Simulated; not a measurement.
# CoN, a known structure type with other elements, at an estimated volume

```
Co N
1.0
     0.00000    2.17065    2.17065
     2.17065    0.00000    2.17065
     2.17065    2.17065    0.00000
Co N
1 1
Cartesian
  0.0000 0.0000 0.0000
  1.0853 1.0853 1.0853
```

Method: PBE, with U_eff = 2.6 eV on Co d (all-electron-ortho-atomic projectors), collinear spin; PAW, plane waves to 420 eV, 9×9×9 Γ-centred mesh, gaussian occupations (width 0.0322 eV), atoms fixed.

Magnetic state (reached from a saved solution, and it need not be the lowest): Co1 up.

Question: Give the spin moments.

Answer: Co1 +1.11 μB of spin moment in Bader basins; net size 1.00 μB a cell.

Question: Is there a gap?

Answer: It is a metal, with about 1.4 states/eV a cell as the mean within 0.25 eV of the Fermi level, mostly Co d (59 %) and N p (35 %).

Question: What do density and ELF say about some of the short contacts?

Answer: Co–N at 1.88 Å: least valence density 0.89 e/Å³ and ELF 0.29 there. These are pseudo-fields; inside the PAW spheres they differ from the all-electron ones.

Question: Is the cell too large or too small?

Answer: The pressure is -6.9 GPa (compression positive), so with the atoms held at these fractions the cell would first shrink.

Question: How is the charge shared?

Answer: Bader charges in e: Co +1.02, N -1.02. In the mean Co gives up most and N takes most.

Origin: a known structure type with other elements, at an estimated volume, so it need not be a known compound. Caveats: another magnetic order, which this cell may not hold, can open a gap.

Time and hardware: the run behind this (2 atoms in its input) needed 19 s of wall time on one thread (processor not recorded). The program was a development build.
